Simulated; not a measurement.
The calculation used DFT PBE, scalar-relativistic, plane waves, PAW. All cells share a 420 eV cutoff and Γ-centred k meshes spaced at most about 0.3 Å⁻¹ (about 0.25 or finer for metals, 2π included). No spin polarisation.

Temperature and zero-point effects are left out.

Two relaxed structures of Cd4S:

A.

```
CELL_PARAMETERS angstrom
5.30923 0.00000 0.00000
0.00000 5.30923 0.00000
0.00000 0.00000 6.19266
ATOMIC_POSITIONS crystal
Cd 0.00000 0.50000 0.50000
Cd 0.50000 0.00000 0.50000
Cd 0.00000 0.00000 0.23241
Cd 0.00000 0.00000 0.76759
S 0.50000 0.50000 0.50000
```

B.

```
CELL_PARAMETERS angstrom
-3.21312 3.21312 3.21312
3.21312 -3.21312 3.21312
3.21312 3.21312 -3.21312
ATOMIC_POSITIONS crystal
Cd 0.50000 0.50000 0.50000
Cd 0.50000 0.00000 0.00000
Cd 0.00000 0.00000 0.50000
Cd 0.00000 0.50000 0.00000
S 0.00000 0.00000 0.00000
```

Problem. Which form is favoured at zero pressure, and by what margin per atom?

Solution. A is lower, by 60 meV/atom. A has space group P4/mmm (No. 123), 34.9 Å³/atom and no gap on its mesh; B has space group Im-3m (No. 229), 26.5 Å³/atom and no gap. Counting Cd atoms around S (those within 1.25 times the shortest such distance or 1.15 times the sum of covalent radii), A has S 4 and B has S 8. The lower one is the more open, so pressure narrows the difference. Even the lower one lies +0.12 eV/atom against the reference forms of the elements (uncorrected), so neither is stable at this level. Both come from invented guesses.

Cells relaxed within their symmetry can be saddle points.

Sulfur's preference for a few short, polar bonds over many longer ones probably explains why A lies lower. Its four Cd neighbours are closer than the eight that surround it in B, and A also has some shorter Cd–Cd contacts, which may offset the cost of its open packing. The four neighbours form a square around sulfur, however, not the tetrahedron familiar from CdS.

The missing gap fits the electron count. Sulfur needs only the two s electrons of one Cd to fill its 3p shell, so the remaining Cd valence electrons stay in broad Cd–Cd states, and both forms are best seen as metal-rich sulfides.

The positive energy against the elements understates the instability, because CdS is a strongly bound compound and separation into CdS and Cd metal would release still more energy. Compression may well reverse the order of A and B, but it is unlikely to rescue the composition, since both cells are roomier than that mixture.
